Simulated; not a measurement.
Si4C (I4_1/a) at 2 levels of theory

One geometry, relaxed with PBE; plane waves with PAW potentials, scalar-relativistic. No spin polarisation. Gaps are the least over mesh and band path; pressure is positive in compression.

```
Si C
1.0
    -3.97096    3.97096    2.52528
     3.97096   -3.97096    2.52528
     3.97096    3.97096   -2.52528
Si C
8 2
Direct
  0.29832 0.02667 0.90501
  0.60669 0.70168 0.72836
  0.62833 0.85669 0.40501
  0.12167 0.39331 0.09499
  0.14331 0.54832 0.77164
  0.97333 0.87833 0.27164
  0.45168 0.22333 0.59499
  0.77667 0.37167 0.22836
  0.00000 0.00000 0.00000
  0.75000 0.25000 0.50000
```

| level | cutoff (eV) | k mesh | gap (eV) | pressure (GPa) |
| --- | --- | --- | --- | --- |
| PBE | 420 | 6×6×6 | 0.80 | 0.0 |

Task: What comes out on the same cell with r2SCAN?

Result:
```csv
level,cutoff (eV),k mesh,gap (eV),pressure (GPa)
r2SCAN,500,6×6×6,1.02,-1.6
```

The structure comes from a proposed guess; another structure or a mixture of phases may lie lower.

Wall time of the runs with 10 atoms in the input, where recorded: PBE cell relaxation (2 runs), 42 to 52 s each; PBE single point, 5.2 min; r2SCAN single point, 6.2 min. They ran on one thread of Intel Xeon at 2.7 GHz. Each time covers all that its run computed. The hosts were shared with other jobs. The program was a development build.
